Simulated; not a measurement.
The calculation used an electronic-structure code, DFT PBE, scalar-relativistic, plane waves, PAW, and for the lanthanide a 4f-in-core norm-conserving potential. Settings: cutoff 690 eV, Γ-centred meshes spaced at most about 0.3 Å⁻¹, and about 0.25 Å⁻¹ or finer for metals (2π included), Gaussian smearing. No spin polarisation in the final relaxations.

These are static total energies at zero pressure. All come from trial cells, and lower structures may exist.

Problem. These unrelaxed guesses for NaSmBr3 are each relaxed within their symmetry. Order them by the energy at which they end, lowest first.
A.

```cif
data_structure
_symmetry_space_group_name_H-M 'Pm-3m'
_symmetry_Int_Tables_number 221
_cell_length_a 5.2215
_cell_length_b 5.2215
_cell_length_c 5.2215
_cell_angle_alpha 90.000
_cell_angle_beta 90.000
_cell_angle_gamma 90.000
_cell_volume 142.36
loop_
_atom_site_label
_atom_site_type_symbol
_atom_site_symmetry_multiplicity
_atom_site_Wyckoff_symbol
_atom_site_fract_x
_atom_site_fract_y
_atom_site_fract_z
_atom_site_occupancy
Na1 Na 1 a 0.00000 0.00000 0.00000 1
Sm1 Sm 1 b 0.50000 0.50000 0.50000 1
Br1 Br 3 c 0.50000 0.50000 0.00000 1
```

B.

```cif
data_structure
_symmetry_space_group_name_H-M 'P4mm'
_symmetry_Int_Tables_number 99
_cell_length_a 4.8423
_cell_length_b 4.8423
_cell_length_c 5.2125
_cell_angle_alpha 90.000
_cell_angle_beta 90.000
_cell_angle_gamma 90.000
_cell_volume 122.22
loop_
_atom_site_label
_atom_site_type_symbol
_atom_site_symmetry_multiplicity
_atom_site_Wyckoff_symbol
_atom_site_fract_x
_atom_site_fract_y
_atom_site_fract_z
_atom_site_occupancy
Na1 Na 1 b 0.50000 0.50000 0.52510 1
Sm1 Sm 1 a 0.00000 0.00000 0.00000 1
Br1 Br 1 b 0.50000 0.50000 0.95090 1
Br2 Br 2 c 0.50000 0.00000 0.47420 1
```

C.

```cif
data_structure
_symmetry_space_group_name_H-M 'Pm-3m'
_symmetry_Int_Tables_number 221
_cell_length_a 5.3271
_cell_length_b 5.3271
_cell_length_c 5.3271
_cell_angle_alpha 90.000
_cell_angle_beta 90.000
_cell_angle_gamma 90.000
_cell_volume 151.17
loop_
_atom_site_label
_atom_site_type_symbol
_atom_site_symmetry_multiplicity
_atom_site_Wyckoff_symbol
_atom_site_fract_x
_atom_site_fract_y
_atom_site_fract_z
_atom_site_occupancy
Na1 Na 1 b 0.50000 0.50000 0.50000 1
Sm1 Sm 1 a 0.00000 0.00000 0.00000 1
Br1 Br 3 c 0.50000 0.50000 0.00000 1
```

Solution. A (ends in Pm-3m, cubic perovskite type, 0 meV/atom), B (ends in P4mm, 112 meV/atom), C (ends in Pm-3m, cubic perovskite type, 0.42 eV/atom).

In Pm-3m at 37.6 Å³/atom, P4mm, Pm-3m at 29.2 Å³/atom an odd number of valence electrons (the lanthanide is held trivalent, its 4f shell in the core) allows no gap without spin; another valence of the lanthanide, a larger cell or a magnetic state could open one. A magnetic state wasn't ruled out in cells without spin, among them P4mm, Pm-3m at 29.2 Å³/atom. Cells relaxed within their symmetry can be saddle points. Some candidate types were left out of the draw beforehand, so a known form may be missing.

The lanthanide is trivalent by construction, without f bands, f moments or other valences.

Cost: 3 of the runs behind this (PBE cell relaxation; inputs of 5 atoms) took 2.7 to 12 min of wall time each, on one thread of Intel Xeon at 2.5 GHz (Skylake/Cascade Lake). Launch command: `dft run input.yaml --threads 1 --pin off --max-ram 2560MiB --backend cpu --events-out ev --progress --plain --runs-dir out`. The hosts were shared with other jobs. The program was a development build.
